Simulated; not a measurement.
**Bi started on a Ba site in cubic perovskite BaTiO3, 40 atoms, charge +1**

All numbers come from an electronic-structure code (PAW, plane waves, no spin–orbit coupling) at the single k point (¼, ¼, ¼) without its symmetry partners. The atoms were relaxed with PBEsol in a fixed cell; other functionals are single points on those atoms unless said otherwise. The valence top and gap of the host come from its small cell on a dense mesh, with the band extrema sought between the mesh points, lined up by the mean potential, PBEsol gap 1.81 eV, HSE06 gap 3.27 eV, r²SCAN gap 2.22 eV. The charge correction uses an assumed dielectric constant of 300.

Cell: a = 7.940 Å, b = 7.940 Å, c = 7.940 Å, α = 90.00°, β = 90.00°, γ = 90.00°.

Nearest atoms after relaxation, from the placed atom (for vacancies from the middle of the vacant sites): O at 2.29 Å, O at 2.29 Å, O at 2.29 Å, O at 2.81 Å, O at 2.81 Å, O at 2.81 Å, O at 2.81 Å, O at 2.81 Å.

Chemical potentials μ are those of reference phases of the elements at zero temperature by the same functional (the usual solids, diamond for C, grey Sn, and the molecules H2, N2, O2, F2, Cl2, Br2 and S8).

```tsv
functional	E(defect) − E(host) − Σ nμ + q·E_VBM (eV)	monopole (eV)	alignment (eV)	formation energy at E_F = VBM (eV)	moment (μB)	wall time, shared host
PBEsol	2.79	0.01	0.11	2.91	0 (no spin)	40 s on NVIDIA H100 (relaxation)
```

Question: Estimate the formation energy and moment that HSE06 gives on these atoms.

Answer: 2.09 eV at E_F = VBM (1.97 eV before the monopole term 0.01 eV and the alignment 0.11 eV), moment 0 (no spin). r²SCAN gives 3.00 eV.

Question: How does the monopole term follow by hand for this cubic cell?

Answer: q²·α·e²/(4πε₀)/(2εL) with the Madelung constant α = 2.837 and e²/4πε₀ = 14.40 eV·Å: 1 × 2.837 × 14.40 / (2 × 300 × 7.940) = 0.01 eV.

r²SCAN one-electron levels near the gap (the ten most localised at most), from the host's valence top, not corrected for the charge's images:

```csv
level (eV),spin,filling,atoms sharing it,element of the atom with most weight
-0.30,both,2.00,17.7,spread
```

All elements are taken at their own reference at once; growth conditions shift these energies, within the limits that competing phases set.

The ideal cubic host may itself distort, and that gain is in these energies.

One k point and a cell of this size can leave errors of several tenths of an eV in such numbers.
